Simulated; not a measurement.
Method: DFT PBE, scalar-relativistic, plane waves, PAW. All cells share a 420 eV cutoff and Γ-centred k meshes spaced about 0.3 Å⁻¹ or finer (0.25 for metals, 2π included). No spin polarisation in the final relaxations.

Temperature and zero-point effects are left out. All come from trial cells, and lower structures may exist.

**Question.** These unrelaxed guesses for Hf2H5 are each relaxed within their symmetry. Order them by the energy at which they end, lowest first.
1.

```
Hf H
1.0
     3.33000    0.00000    0.00000
    -1.66500    2.88386    0.00000
     0.00000    0.00000   14.00000
Hf H
4 10
Direct
  0.33333 0.66667 0.59700
  0.00000 0.00000 0.79100
  0.66667 0.33333 0.40300
  0.00000 0.00000 0.20900
  0.00000 0.00000 0.02700
  0.00000 0.00000 0.97300
  0.66667 0.33333 0.54900
  0.00000 0.00000 0.64600
  0.33333 0.66667 0.74300
  0.66667 0.33333 0.84000
  0.33333 0.66667 0.45100
  0.00000 0.00000 0.35400
  0.66667 0.33333 0.25700
  0.33333 0.66667 0.16000
```

2.

```
Hf H
1.0
     3.61572    0.00000    0.00000
     0.00000    3.61572    0.00000
     0.00000    0.00000    5.10808
Hf H
2 5
Cartesian
  0.0000 0.0000 0.0000
  1.8079 1.8079 2.5540
  0.0000 1.8079 3.8311
  1.8079 0.0000 3.8311
  0.0000 1.8079 1.2770
  1.8079 0.0000 1.2770
  1.8079 1.8079 0.0000
```

**Answer.** 1 (ends in P-3m1, 0 meV/atom), 2 (ends in P4/mmm, 13 meV/atom).

For metals, differences of a few meV/atom aren't resolved. Weakly bound directions are ill-defined at this level, which has no dispersion term (P-3m1), and this can change margins and order among such cells. Spin–orbit coupling, which can matter for Hf, is left out. With hydrogen, zero-point motion can shift such differences by 10 meV/atom or more. A magnetic state wasn't ruled out in cells without spin, among them P4/mmm. The P-3m1 cell has imaginary phonons, to 209i cm⁻¹ on its k mesh, which in a cell without a gap can be an artefact. Without a clear test, and held by symmetry: P4/mmm. Some types were kept out of the candidates beforehand, so the set may lack a known form.

Cost: 4 of the runs behind this (PBE cell relaxation; inputs of 7 to 14 atoms) took 12 s to 1.8 min of wall time each, on one thread of Intel Xeon at 2.7 GHz. Launch command: `dft run input.yaml --threads 1 --pin off --max-ram 2560MiB --backend cpu --events-out ev --progress --plain --runs-dir out`. The hosts were shared with other jobs. The program was a development build.
